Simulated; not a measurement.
All numbers below come from an electronic-structure code, DFT PBE, scalar-relativistic, plane waves, PAW. All cells share a 420 eV cutoff and Γ-centred k meshes spaced about 0.3 Å⁻¹ or finer (0.25 for metals, 2π included). No spin polarisation.

This relaxed Sn₃Te₂ cell comes from a structure search over trial cells.

```yaml
crystal:
  lattice:
    - [4.55694, 0.00000, 0.00000]
    - [0.00000, 4.55694, 0.00000]
    - [0.00000, 0.00000, 15.13871]
  atoms:
    - { symbol: Sn, position: [0.00000, 0.50000, 0.39552] }
    - { symbol: Sn, position: [0.00000, 0.50000, 0.81798] }
    - { symbol: Sn, position: [0.50000, 0.00000, 0.60448] }
    - { symbol: Sn, position: [0.50000, 0.00000, 0.18202] }
    - { symbol: Sn, position: [0.50000, 0.50000, 0.00000] }
    - { symbol: Sn, position: [0.00000, 0.00000, 0.00000] }
    - { symbol: Te, position: [0.00000, 0.50000, 0.18466] }
    - { symbol: Te, position: [0.00000, 0.50000, 0.60393] }
    - { symbol: Te, position: [0.50000, 0.00000, 0.81534] }
    - { symbol: Te, position: [0.50000, 0.00000, 0.39607] }
```

Wave vectors count in units of this cell's reciprocal vectors.

Question: Is this structure dynamically stable?

Answer: No. The phonons on a 2×2×1 q mesh of the computed 10-atom cell go imaginary, to 26i cm⁻¹ at q = (-0.50, -0.50, 0.00). (Phonon run: 8×8×2 k mesh, Gaussian smearing of 0.10 eV.) With atoms moved at random and symmetry off, it falls by 58 meV/atom into C2/m (No. 12). Conventional cell: a = 6.324 Å, b = 6.316 Å, c = 16.310 Å, β = 100.9°. Sn on a site of symmetry m is surrounded by 6 Te at 3.14–3.24 Å; Sn on a second site of symmetry m is surrounded by 1 Sn at 3.10 Å and 5 Te at 3.14–3.32 Å; Sn on a site of symmetry 2/m is surrounded by 6 Sn at 3.10–3.16 Å; around Te on its first site lie 6 Sn at 3.14–3.24 Å; 2 more sites not described.

```
Sn Te
1.0
     3.16216   -3.15811    0.00000
     3.16216    3.15811    0.00000
    -3.08946    0.00000   16.01449
Sn Te
6 4
Direct
  0.80160 0.80160 0.09725
  0.59988 0.59988 0.69376
  0.19840 0.19840 0.90275
  0.40012 0.40012 0.30624
  0.50000 0.50000 0.50000
  0.00000 0.00000 0.50000
  0.89999 0.89999 0.29971
  0.70006 0.70006 0.90105
  0.10001 0.10001 0.70029
  0.29994 0.29994 0.09895
```

These runs have no spin–orbit coupling, which can matter for Te. Phonons of metals hang on the k mesh and the smearing.

Wall times, where recorded: PBE cell relaxation (2 runs, 10 atoms), 2.4 to 8.2 min each on one thread; PBE phonon run, 15 min on 3 threads. They ran on AMD EPYC 9R45 (Zen 5). Launch command of the longest: `dft run input.yaml --threads 3 --pin off --max-ram 7680MiB --backend cpu --events-out ev --progress --plain --runs-dir out`. This isn't a like-for-like benchmark. The hosts were shared, and the program was a development build.
